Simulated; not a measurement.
## Trial structures of Al₂H: starts and ends

Method: DFT PBE, scalar-relativistic, plane waves, PAW. All cells share a 420 eV cutoff and Γ-centred k meshes spaced at most about 0.3 Å⁻¹ (about 0.25 or finer for metals, 2π included). No spin polarisation in the final relaxations.

Each guess was relaxed in cell and atoms at zero pressure, within the symmetry of its start. These are static total energies at zero pressure. Coordination counts H atoms around Al (those within 1.25 times the shortest such distance or 1.15 times the sum of covalent radii; the shortest distance is added where it is long for a bond; a slash parts the counts of unlike sites).

| guess | made from | start group | V start (Å³/atom) | end group | V end (Å³/atom) | coordination at the end | gap on mesh (eV) | E over the lowest end (meV/atom) |
| --- | --- | --- | --- | --- | --- | --- | --- | --- |
| 1 | random cell | P4/mmm | 13.3 | ? | ? | ? | ? | ? |
| 2 | In2Bi type | P-6m2 | 13.8 | P-6m2 | 13.4 | Al 3 from 2.4 Å/6 from 2.7 Å | 0 | 177 |
| 3 | MgCl2 type | P-3m1 | 12.0 | P-3m1 (anti-cadmium iodide) | 11.9 | Al 3 | 0 | 5 |
| 4 | Y2C type | R-3m | 14.7 | R-3m (anti-cadmium chloride) | 11.8 | Al 3 | 0 | 7 |
| 5 | Fe2C type | Pnnm | 10.5 | Pnnm (anti-CaCl2) | 12.0 | Al 3 | 0 | 0 |
| 6 | BW2 type | I4/mcm | 11.3 | I4/mcm | 12.0 | Al 4 from 2.4 Å | 0 | 79 |
| 7 | Rb2Se type | Fm-3m | 14.7 | Fm-3m (anti-fluorite) | 13.6 | Al 4 from 2.4 Å | 0 | 286 |

Guess 1 as it starts:

```
Al H
1.0
     2.92602    0.00000    0.00000
     0.00000    2.92602    0.00000
     0.00000    0.00000    4.65731
Al H
2 1
Direct
  0.50000 0.50000 0.70513
  0.50000 0.50000 0.29487
  0.50000 0.50000 0.00000
```

Task: Fill in the missing row: what does this guess relax into, and where does it rank?

Result: It ends in space group P4/mmm (No. 123), with a = 2.733 Å, c = 6.266 Å, 15.6 Å³/atom and no gap. It lies 86 meV/atom over the lowest end, within the noise of guess 6 and below guess 2. Counting H atoms around Al, this end has Al 1 and the lowest (guess 5) has Al 3.

```
Al H
1.0
     2.73320    0.00000    0.00000
     0.00000    2.73320    0.00000
     0.00000    0.00000    6.26582
Al H
2 1
Direct
  0.50000 0.50000 0.71960
  0.50000 0.50000 0.28040
  0.50000 0.50000 0.00000
```

Formation energies are uncorrected and refer to the elements' standard structures at the same level (H₂ as a molecule).

Task: Is the lowest end bound against the elements?

Result: No: its formation energy is +0.26 eV/atom. It can't be a ground state, since the elements alone are lower.

For metals, differences of a few meV/atom aren't resolved. A magnetic state wasn't ruled out in cells without spin, among them P-3m1, R-3m, P4/mmm, P-6m2, Fm-3m. With hydrogen, zero-point motion can shift formation energies by some tens of meV/atom. Cells relaxed within their symmetry can be saddle points; a later kick test found a lower structure for Al2H Pnnm and Al2H Fm-3m. A lower structure may well exist outside this small set. Some types were kept out of the candidates beforehand, so the set may lack a known form.

Time and hardware: 7 of the runs behind this (PBE cell relaxation; inputs of 3 to 6 atoms) needed 6.2 s to 2.1 min of wall time each (median 68 s), on one thread of Intel Xeon at 2.7 GHz. Launch command: `dft run input.yaml --threads 1 --pin off --max-ram 2560MiB --backend cpu --events-out ev --progress --plain --runs-dir out`. The hosts were shared, so the times are rough. The program was a development build.
